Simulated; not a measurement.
The cell below belongs to a search over invented structures; it isn't taken from experiment.

Input and command of a plane-wave DFT calculation:

```yaml
crystal:
  lattice:
    - [2.7190177717, -2.4642187186, 0.0]
    - [2.7190177717, 2.4642187186, 0.0]
    - [-2.3026832933, 0.0, 7.8787960007]
  atoms:
    - { symbol: Ca, position: [0.0, 0.0, 0.5] }
    - { symbol: Ga, position: [0.3604865541, 0.3604865541, 0.2456223766] }
    - { symbol: Ga, position: [0.2289723584, 0.2289723584, 0.9033802603] }
    - { symbol: Ga, position: [0.6395134459, 0.6395134459, 0.7543776234] }
    - { symbol: Ga, position: [0.7710276416, 0.7710276416, 0.0966197397] }
basis:
  ecutwfc: 420
kpoints:
  mp_grid: { grid: [10, 10, 6] }
hamiltonian:
  xc: pbe
scf:
  occupations: { method: gaussian, width: 0.1 }
output:
  forces: true
  stress: true
  eigenvalues: true
relax:
  adjacent_minimum: "off"
  f_tol: 0.01
  max_steps: 80
  cell: { stress_tol: 0.05 }
```

```bash
dft run input.yaml --threads 1 --pin off --max-ram 2560MiB --backend cpu --events-out ev --progress --plain --runs-dir out
```

Processor: Arm Neoverse V1, 1 thread, on a host shared with other jobs.

**Question.** How long does it run, and how much memory does it take?

**Answer.** About 5.4 min, peak memory 0.75 GiB. It solves 38 bands at 172 k points (after reduction by symmetry) with about 2007 plane waves (on the last cell), in 49 SCF iterations over 7 ionic steps.
